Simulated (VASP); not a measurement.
# TaS₂: core levels, initial state, by functional and GGA

TaS₂, slab, 6 atoms in the cell.

| Functional | GGA | LASPH | Core level of S (eV) | Core level of Ta (eV) |
|---|---|---|---|---|
| LDA | CA | .TRUE. | 150.37 | 20.71 |
| PBE | PE | .TRUE. | 150.58 | 20.62 |
| PBEsol | PS | .TRUE. | 150.65 | 20.43 |
| RPBE | RP | .TRUE. | 150.73 | 20.72 |
| PBE | PE | .FALSE. | 150.58 | 20.62 |

Limits: Levels are depths of S 2p, Ta 4f below the Fermi level; the S sites differ; the column shows the first in the POSCAR.

## Input of the first row

INCAR:
```
SYSTEM = TaS2
GGA = CA
PREC = Accurate
ENCUT = 400
EDIFF = 1E-7
LREAL = .FALSE.
LASPH = .TRUE.
ALGO = Normal
NELM = 120
LWAVE = .FALSE.
LCHARG = .FALSE.
ISMEAR = 0
SIGMA = 0.02
KPAR = 4
ICORELEVEL = 1
```

KPOINTS:
```
k-points
0
Gamma
  8 8 1
```

POSCAR:
```
TaS2
1.0
    3.3500021206      0.0000000000      0.0000000000
   -1.6750010603      2.9011869392      0.0000000000
    0.0000000000      0.0000000000     23.7900000000
S Ta
4 2
Direct
    0.6666666667      0.3333333334      0.3152585120
    0.3333333333      0.6666666666      0.4384195040
    0.6666666667      0.3333333334      0.5615804960
    0.3333333333      0.6666666666      0.6847414880
    0.0000000000      0.0000000000      0.3768390080
    0.0000000000      0.0000000000      0.6231609920
```

Commands:
```
cat potpaw_LDA.64/S/POTCAR potpaw_LDA.64/Ta_pv/POTCAR > POTCAR
mpirun -np 4 vasp_std > vasp.out
```

Changes of the last row against the first:
```
- GGA = CA
- LASPH = True
+ GGA = PE
+ LASPH = False
- cat potpaw_LDA.64/S/POTCAR potpaw_LDA.64/Ta_pv/POTCAR > POTCAR
+ cat potpaw_PBE.64/S/POTCAR potpaw_PBE.64/Ta_pv/POTCAR > POTCAR
```

VASP 6.6.1 took 38 s on 4 cores (Intel Xeon Platinum 8488C (Sapphire Rapids)), a shared host.
